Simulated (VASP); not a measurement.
Wanted: the native input for a VASP 6.6.1 run.

```yaml
Task: density of states
Functional: PBE
Potentials_or_basis: VASP PAW PBE potentials, release 64 (Co)
Cutoff: 520 eV
k_mesh: 12 × 12 × 12
Occupations: fermi-dirac, width 0.05 eV
Spin: collinear spin, typed start
Starting_moments: "[2.0, 2.0] μB"
Dipole_correction: no
k_mesh_for_the_DOS: 18 × 18 × 18
Occupations_for_the_DOS: tetrahedron
Further_INCAR_settings: ALGO = Fast; EDIFF = 1e-07; NBANDS = 20
```

Crystal: Co.

```xyz
2
Lattice="0.0000 2.5393 2.5393 2.5393 0.0000 2.5393 2.5393 2.5393 0.0000" Properties=species:S:1:pos:R:3 pbc="T T T"
Co    0.0000    0.0000    0.0000
Co    1.2696    1.2696    1.2696
```

This isn't the form of Co at room conditions, which is hcp.

The input as run:

POSCAR

```
Co
1.0
    0.0000000000      2.5392919984      2.5392919984
    2.5392919984      0.0000000000      2.5392919984
    2.5392919984      2.5392919984      0.0000000000
Co
2
Direct
    0.0000000000      0.0000000000      0.0000000000
    0.2500000000      0.2500000000      0.2500000000
```

INCAR.step1

```
PREC     = Accurate       # precision mode
ENCUT    = 520            # plane-wave cutoff, eV
EDIFF    = 1E-7           # SCF threshold, eV
ISMEAR   = -1             # smearing method
SIGMA    = 0.05           # smearing width, eV
LREAL    = F              # projectors in reciprocal space
LASPH    = T              # aspherical terms in the spheres
NELM     = 150            # most SCF steps
ALGO     = Fast           # electronic algorithm
ISIF     = 2              # what is computed and relaxed
LWAVE    = F              # write WAVECAR
LCHARG   = T              # write CHGCAR
ISPIN    = 2              # spin polarisation
MAGMOM   = 2 2            # initial moments
LMAXMIX  = 4              # l up to which the mixer works
GGA      = PE             # functional
NBANDS   = 20             # bands
```

KPOINTS.step1

```
regular mesh
0
Gamma
  12 12 12
```

INCAR.step2

```
PREC     = Accurate       # precision mode
ENCUT    = 520            # plane-wave cutoff, eV
EDIFF    = 1E-7           # SCF threshold, eV
ISMEAR   = -5             # smearing method
SIGMA    = 0.05           # smearing width, eV
LREAL    = F              # projectors in reciprocal space
LASPH    = T              # aspherical terms in the spheres
NELM     = 150            # most SCF steps
ALGO     = Fast           # electronic algorithm
ISIF     = 2              # what is computed and relaxed
LWAVE    = F              # write WAVECAR
LCHARG   = F              # write CHGCAR
ISPIN    = 2              # spin polarisation
MAGMOM   = 2 2            # initial moments
LORBIT   = 11             # projections on sites
LMAXMIX  = 4              # l up to which the mixer works
GGA      = PE             # functional
NBANDS   = 20             # bands
NEDOS    = 2001           # points of the DOS
ICHARG   = 11             # starting density
```

KPOINTS.step2

```
regular mesh
0
Gamma
  18 18 18
```

Potentials or basis: VASP PAW PBE potentials, release 64 (Co).

Run with:

```bash
$ cat potpaw_PBE.64/Co/POTCAR > POTCAR
$ cp INCAR.step1 INCAR
$ cp KPOINTS.step1 KPOINTS
$ mpirun -np 1 vasp_std > vasp.out
$ cp INCAR.step2 INCAR
$ cp KPOINTS.step2 KPOINTS
$ mpirun -np 1 vasp_std > vasp.out
```

It gave:

The net moment is 3.45 μB per cell. The site moments are Co +1.72 μB and the valence electrons inside the program's atomic spheres are Co 8.19.

It took 2.5 min on 1 thread of Intel(R) Xeon(R) 6975P-C (Granite Rapids), with other jobs on the host, peak memory 0.29 GiB.
